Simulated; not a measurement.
# CuNi: magnetic order and moments

The task, for CuNi: relax the cell, then find which magnetic order is lowest.

Computed with an electronic-structure code (DFT PBE, scalar-relativistic, plane waves, PAW for the base; runs at other levels say so in their headings and inputs, unless a step's input says otherwise).

## Step 1: The system as given

Symmetry: P4/mmm, No. 123, tetragonal system. Conventional cell: a = 2.557 Å, b = 2.557 Å, c = 3.478 Å, α = 90.00°, β = 90.00°, γ = 90.00°. Ni (site symmetry 4/mmm) has 8 Cu at 2.51 Å and 4 Ni at 2.56 Å as nearest neighbours. Cu (site symmetry 4/mmm) has 8 Ni at 2.51 Å and 4 Cu at 2.56 Å as nearest neighbours.

As a file:

```cif
data_structure
_symmetry_space_group_name_H-M 'P4/mmm'
_symmetry_Int_Tables_number 123
_cell_length_a 2.5575
_cell_length_b 2.5575
_cell_length_c 3.4782
_cell_angle_alpha 90.000
_cell_angle_beta 90.000
_cell_angle_gamma 90.000
_cell_volume 22.75
loop_
_atom_site_label
_atom_site_type_symbol
_atom_site_symmetry_multiplicity
_atom_site_Wyckoff_symbol
_atom_site_fract_x
_atom_site_fract_y
_atom_site_fract_z
_atom_site_occupancy
Ni1 Ni 1 a 0.00000 0.00000 0.00000 1
Cu1 Cu 1 d 0.50000 0.50000 0.50000 1
```

The structure is invented: a known structure type filled with these elements, not a reported compound.

## Step 2: A first look at the start

File input.yaml:

```yaml
crystal:
  lattice:
    - [2.5574687367, 0.0, 0.0]
    - [0.0, 2.5574687367, 0.0]
    - [0.0, 0.0, 3.4781574818]
  atoms:
    - { symbol: Ni, position: [0.0, 0.0, 0.0], spin: 1.0 }
    - { symbol: Cu, position: [0.5, 0.5, 0.5] }
basis:
  ecutwfc: 420
kpoints:
  mp_grid: { grid: [8, 8, 6] }
hamiltonian:
  xc: pbe
scf:
  occupations: { method: gaussian, width: 0.1 }
  lower_state_search: "off"
output:
  forces: true
  stress: true
  eigenvalues: true
  populations: true
magnetization:
  spin_polarized: true
```

Command:

```
$ dft run input.yaml --threads 1 --pin off --max-ram 2560MiB --backend cpu --events-out ev --progress --plain --runs-dir out
```

The program printed, shortened:

```text
Warning: RAYON_NUM_THREADS=1 ignored (pool sized by the plan → 1); use --threads N
[...]
Pseudopotentials: kind: paw
Pseudopotential: Ni, paw, valence charge 18, recommended cutoff 420 eV (normal), Ni.paw
Pseudopotential: Cu, paw, valence charge 19, recommended cutoff 420 eV (normal), Cu.paw
Functional definition: PBE
[...]
Crystal: 2 atoms, lattice volume = 22.749 Å³
Basis set: ecut = 420 eV, 447 PW (Γ), exchange–correlation on 36×36×48 points (8 copies of the dense FFT grid, shifted against one another)
Bands: 23, of which v1, the nominal top of the filled ones, is band 19 counted from 1 (18 counted from 0)
Symmetry: 16 space group operations
Space group: P4/mmm (ITA 123), of the structure as read, at distance tolerance 2.8e-5 Å
Magnetic group: BNS 123.339 (UNI 999), of the structure as read, at distance tolerance 2.8e-5 Å
k-points: 60 of 384
[...]
Starting moments: Σ|m| = 1 μB on 1 of 2 sites
[...]
SCF iter   1: F=—  HF=-12469.987071 eV  |F-HF|=—  |Δ(HF+E_count)|=         —  Δρ=3.47e-1 (↑2.56e-1 ↓3.47e-1)  dr2=6.42e1  dr2_m=1.49e0  M=0.144 μB ∫|m|=0.162 μB  β_m=0.30  ethr=3.10e-3  ⟨swp⟩=4.7  Hψ=9944  notcnv=0
[...]
spin-set hold released at iteration 8 (site moments contracting): the magnetisation degrees of freedom join the quasi-Newton model from the next iteration; the mixer history was flushed
[...]
SCF iter  20: F=-12464.788294 eV  HF=-12464.788294 eV  |F-HF|=2.74e-9  |Δ(HF+E_count)|=   1.09e-9  Δρ=2.86e-6 (↑1.46e-6 ↓2.86e-6)  dr2=2.89e-9  dr2_m=1.64e-10  M=0.320 μB ∫|m|=0.372 μB  ethr=3.62e-11  ⟨swp⟩=2.1  Hψ=8770  notcnv=0
[...]
SCF converged after 20 iterations
Magnetization: 0.3199 μB (18.6600 up, 18.3400 down)
Absolute magnetization: 0.3729 μB (∫|ρ↑−ρ↓|, with the PAW one-centre terms)
Spin contamination: 0.0068 ħ² per cell (⟨S²⟩ above its minimum at these occupations)
Per-site moments (μB) at R_I (Å): [(0.3121113764449531, 1.0349326625068915), (0.026475577298019737, 1.0349326625068915)]
Free energy (F): -12464.788294 eV
[...]
E sigma→0 (E₀):  -12464.781154 eV
Entropy (-TS):   -0.014281 eV (-7.140 meV/atom)
Fermi energy:    17.057831 eV
[...]
--- Forces (eV/Å), atoms counted from 1 ---
  atom   1  Ni    -0.00000000     0.00000000     0.00000000
  atom   2  Cu     0.00000000    -0.00000000    -0.00000000
[...]
--- Stress (GPa, compression-positive) ---
       -1.121364      -0.000000      -0.000000
       -0.000000      -1.121364      -0.000000
       -0.000000      -0.000000       1.122574
  P = ⅓ Tr σ = -0.3734 GPa (-3.734 kbar)
--- Band table (eV; the first three rows and the last of 120) ---
  k-point 0 ↑: bands = ["-95.3615", "-85.7574", "-52.7242", "-52.6980", "-52.6980", "-46.1593", "-46.1593", "-46.0603", "8.1175", "12.6582", "13.0266", "14.5400", "14.5400", "15.0110", "15.2318", "15.9518", "16.7925", "16.8215", "16.8215", "19.8633", "26.2251", "30.5749", "30.5749"]
[...]
--- Löwdin populations: 2 sites ---
  site symbol       q [e]    m [muB]
     0     Ni     17.8523     0.3095
     1     Cu     18.7471     0.0282
  spilling = 0.010826 (of n_electrons = 37.000000)
```

Wall time 8.9 s (1 thread of Arm Neoverse V1, shared host); peak memory 0.32 GiB.

Per atom:

| atom | moment in the atom's sphere (μB) | Löwdin electrons |
| --- | --- | --- |
| Ni1 | 0.31 | 17.85 |
| Cu2 | 0.03 | 18.75 |

The Löwdin counts miss 0.40 of the 37 electrons, which the atomic orbitals do not span, so they are no charges.

The probe gives pressure -0.4 GPa, largest force 0.00 eV/Å, gap on this mesh none (metal). The gap decides the next run's mesh: 16×16×12 points.

## Step 3: The relaxation

File input.yaml:

```yaml
crystal:
  lattice:
    - [2.5574687367, 0.0, 0.0]
    - [0.0, 2.5574687367, 0.0]
    - [0.0, 0.0, 3.4781574818]
  atoms:
    - { symbol: Ni, position: [0.0, 0.0, 0.0], spin: 0.34 }
    - { symbol: Cu, position: [0.5, 0.5, 0.5] }
basis:
  ecutwfc: 420
kpoints:
  mp_grid: { grid: [16, 16, 12] }
hamiltonian:
  xc: pbe
scf:
  occupations: { method: gaussian, width: 0.1 }
output:
  forces: true
  stress: true
  eigenvalues: true
  populations: true
magnetization:
  spin_polarized: true
relax:
  adjacent_minimum: "off"
  f_tol: 0.01
  max_steps: 80
  cell: { stress_tol: 0.05 }
```

Command:

```
$ dft run input.yaml --threads 1 --pin off --max-ram 2560MiB --backend cpu --events-out ev --progress --plain --runs-dir out
```

The program printed, shortened:

```text
Warning: RAYON_NUM_THREADS=1 ignored (pool sized by the plan → 1); use --threads N
[...]
[... 4 set-up lines as earlier in the session ...]
[...]
Crystal: 2 atoms, lattice volume = 22.749 Å³
Basis set: ecut = 420 eV, 447 PW (Γ), exchange–correlation on 36×36×48 points (8 copies of the dense FFT grid, shifted against one another)
Bands: 23, of which v1, the nominal top of the filled ones, is band 19 counted from 1 (18 counted from 0)
[... 2 set-up lines as earlier in the session ...]
Magnetic group: BNS 123.339 (UNI 999), of the structure as read, at distance tolerance 2.8e-5 Å
k-points: 315 of 3072
[...]
Starting moments: Σ|m| = 0.34 μB on 1 of 2 sites
[...]
        0.026774       0.000000      -0.000000
        0.000000       0.026774       0.000000
       -0.000000       0.000000       0.008125
  P = ⅓ Tr σ = 0.0206 GPa (0.206 kbar)
--- Band table (eV; the first three rows and the last of 630) ---
[... band rows left out ...]
[...]
--- Relaxed structure (5 steps of the walk, 5 accepted, 1 SCFs on fresh bases) ---
  F+E_penalty+E_count = -12464.79748107 eV   max|allowed force component| = 4.758e-30 eV/Å   (the final SCF, on the basis selected at the relaxed cell)
  cell:  # Å, volume = 22.6711 Å³
    - [2.508216958188154, 1.7817689300699435e-33, 1.5753445886103986e-32]
    - [1.0125662456251142e-32, 2.508216958188154, -1.1950889165103279e-32]
    - [2.5177700616746666e-32, -1.625320926401709e-32, 3.6036421011138917]
  atoms:
    - { symbol: Ni, position: [3.6853290011492724e-35, 5.0007956513474776e-36, 1.1896356437412109e-36] }
    - { symbol: Cu, position: [0.5, 0.5, 0.5] }
--- Löwdin populations: 2 sites ---
  site symbol       q [e]    m [muB]
     0     Ni     17.8673     0.0000
     1     Cu     18.7422     0.0000
  spilling = 0.010556 (of n_electrons = 37.000000)
```

It took 3.7 min on 1 thread of Arm Neoverse V1, shared host; peak memory 0.55 GiB.

Relaxation path:

| step | energy from step 1 (eV/cell) | largest force component (eV/Å) | pressure (GPa) | volume (Å³) |
| --- | --- | --- | --- | --- |
| 1 | 0.0000 | 0.0000 | -0.32 | 22.75 |
| 2 | -0.0020 | 0.0000 | -0.19 | 22.72 |
| 3 | -0.0059 | 0.0000 | -0.07 | 22.68 |
| 4 | -0.0081 | 0.0000 | 0.01 | 22.67 |
| 5 | -0.0083 | 0.0000 | 0.01 | 22.67 |
| 6 | -0.0081 | 0.0000 | 0.02 | 22.67 |

Step 1 is the start. Step 6 repeats the geometry before it on a plane-wave basis chosen anew for that cell, so its energy need not be comparable with the rows above.

|  | before | after | change |
| --- | --- | --- | --- |
| a (Å) | 2.557 | 2.508 | -1.9 % |
| b (Å) | 2.557 | 2.508 | -1.9 % |
| c (Å) | 3.478 | 3.604 | +3.6 % |
| volume (Å³/atom) | 11.37 | 11.34 | -0.3 % |
| shortest distance (Å) | 2.509 | 2.508 | 0.0 % |
| space group (0.01 Å) | P4/mmm | P4/mmm | same |

Forces and stress were held to the start's 16 operations: a distortion of lower symmetry was not tested.

By site:

| atom | Löwdin electrons |
| --- | --- |
| Ni1 | 17.87 |
| Cu2 | 18.74 |

The Löwdin counts miss 0.39 of the 37 electrons, which the atomic orbitals do not span, so they are no charges.

## Step 4: Start: no spin polarisation

File input.yaml:

```yaml
crystal:
  lattice:
    - [2.5082169582, 0.0, 0.0]
    - [0.0, 2.5082169582, 0.0]
    - [0.0, 0.0, 3.6036421011]
  atoms:
    - { symbol: Ni, position: [0.0, 0.0, 0.0] }
    - { symbol: Cu, position: [0.5, 0.5, 0.5] }
basis:
  ecutwfc: 420
kpoints:
  mp_grid: { grid: [16, 16, 12] }
hamiltonian:
  xc: pbe
scf:
  occupations: { method: gaussian, width: 0.1 }
  lower_state_search: "off"
output:
  forces: true
  stress: true
  eigenvalues: true
```

Command:

```
$ dft run input.yaml --threads 1 --pin off --max-ram 2560MiB --backend cpu --events-out ev --progress --plain --runs-dir out
```

The program printed, shortened:

```text
Warning: RAYON_NUM_THREADS=1 ignored (pool sized by the plan → 1); use --threads N
[...]
[... 4 set-up lines as earlier in the session ...]
[...]
Crystal: 2 atoms, lattice volume = 22.671 Å³
Basis set: ecut = 420 eV, 453 PW (Γ), exchange–correlation on 36×36×50 points (8 copies of the dense FFT grid, shifted against one another)
Bands: 23, of which v1, the nominal top of the filled ones, is band 19 counted from 1 (18 counted from 0)
[... 2 set-up lines as earlier in the session ...]
k-points: 315 of 3072
[...]
SCF iter   1: F=—  HF=-12464.799191 eV  |F-HF|=—  |Δ(HF+E_count)|=         —  Δρ=1.03e-2  dr2=1.05e-2  ethr=1.77e-3  ⟨swp⟩=5.1  Hψ=26481  notcnv=0
[...]
SCF iter   6: F=-12464.797481 eV  HF=-12464.797481 eV  |F-HF|=1.83e-8  |Δ(HF+E_count)|=   3.56e-7  Δρ=1.52e-5  dr2=1.63e-8  ethr=2.70e-10  ⟨swp⟩=6.3  Hψ=31840  notcnv=0
[...]
SCF converged after 6 iterations
Free energy (F): -12464.797481 eV
[...]
E sigma→0 (E₀):  -12464.791605 eV
Entropy (-TS):   -0.011752 eV (-5.876 meV/atom)
Fermi energy:    17.153912 eV
[...]
--- Forces (eV/Å), atoms counted from 1 ---
  atom   1  Ni    -0.00000000     0.00000000     0.00000000
  atom   2  Cu     0.00000000    -0.00000000    -0.00000000
[...]
--- Stress (GPa, compression-positive) ---
        0.026278      -0.000000      -0.000000
       -0.000000       0.026278      -0.000000
       -0.000000      -0.000000       0.007541
  P = ⅓ Tr σ = 0.0200 GPa (0.200 kbar)
--- Band table (eV; the first three rows and the last of 315) ---
  k-point 0: bands = ["-95.2711", "-85.4522", "-52.6280", "-52.6049", "-52.6049", "-45.8422", "-45.8422", "-45.7727", "8.1625", "12.7088", "13.1391", "14.7428", "14.7428", "15.0749", "15.4327", "16.0009", "17.0690", "17.0690", "17.0967", "19.1019", "25.4041", "31.5585", "31.5585"]
[...]
```

It took 9.7 s on 1 thread of Arm Neoverse V1, shared host; peak memory 0.41 GiB.

This run gives -6232.3958 eV/atom at zero smearing, pressure 0.02 GPa and no gap on the mesh.

## Step 5: Magnetic start: large parallel starting moments

Changes to input.yaml since step 4:

```diff
@@ -6,3 +6,3 @@
   atoms:
-    - { symbol: Ni, position: [0.0, 0.0, 0.0] }
+    - { symbol: Ni, position: [0.0, 0.0, 0.0], spin: 2.5 }
     - { symbol: Cu, position: [0.5, 0.5, 0.5] }
@@ -21 +21,4 @@
   eigenvalues: true
+  populations: true
+magnetization:
+  spin_polarized: true
```

Command:

```
$ dft run input.yaml --threads 1 --pin off --max-ram 2560MiB --backend cpu --events-out ev --progress --plain --runs-dir out
```

The program printed, shortened:

```text
Warning: RAYON_NUM_THREADS=1 ignored (pool sized by the plan → 1); use --threads N
[...]
[... 4 set-up lines as earlier in the session ...]
[...]
Crystal: 2 atoms, lattice volume = 22.671 Å³
Basis set: ecut = 420 eV, 453 PW (Γ), exchange–correlation on 36×36×50 points (8 copies of the dense FFT grid, shifted against one another)
Bands: 24, of which v1, the nominal top of the filled ones, is band 19 counted from 1 (18 counted from 0)
[... 2 set-up lines as earlier in the session ...]
Magnetic group: BNS 123.339 (UNI 999), of the structure as read, at distance tolerance 2.8e-5 Å
k-points: 315 of 3072
[...]
Starting moments: Σ|m| = 2.5 μB on 1 of 2 sites
[...]
Absolute magnetization: 0.0465 μB (∫|ρ↑−ρ↓|, with the PAW one-centre terms)
Spin contamination: 0.0002 ħ² per cell (⟨S²⟩ above its minimum at these occupations)
Per-site moments (μB) at R_I (Å): [(0.038938064437064386, 1.0346394952575), (0.003666493530033657, 1.0346394952575)]
Free energy (F): -12464.797482 eV
[...]
E sigma→0 (E₀):  -12464.791600 eV
Entropy (-TS):   -0.011764 eV (-5.882 meV/atom)
Fermi energy:    17.154805 eV
[...]
--- Forces (eV/Å), atoms counted from 1 ---
  atom   1  Ni    -0.00000000     0.00000000     0.00000000
  atom   2  Cu     0.00000000    -0.00000000    -0.00000000
[...]
--- Stress (GPa, compression-positive) ---
        0.033434      -0.000000      -0.000000
       -0.000000       0.033434      -0.000000
       -0.000000      -0.000000       0.009314
  P = ⅓ Tr σ = 0.0254 GPa (0.254 kbar)
--- Band table (eV; the first three rows and the last of 630) ---
[... band rows left out ...]
[...]
--- Löwdin populations: 2 sites ---
  site symbol       q [e]    m [muB]
     0     Ni     17.8672     0.0385
     1     Cu     18.7423     0.0040
  spilling = 0.010556 (of n_electrons = 37.000000)
```

Run time: 69 s. Hardware: 1 thread of Arm Neoverse V1, shared host; peak memory 0.51 GiB.

This run gives -6232.3958 eV/atom at zero smearing, pressure 0.03 GPa and no gap on the mesh. The log warns that the starting moments were lost.

[end of part 1 of 2]
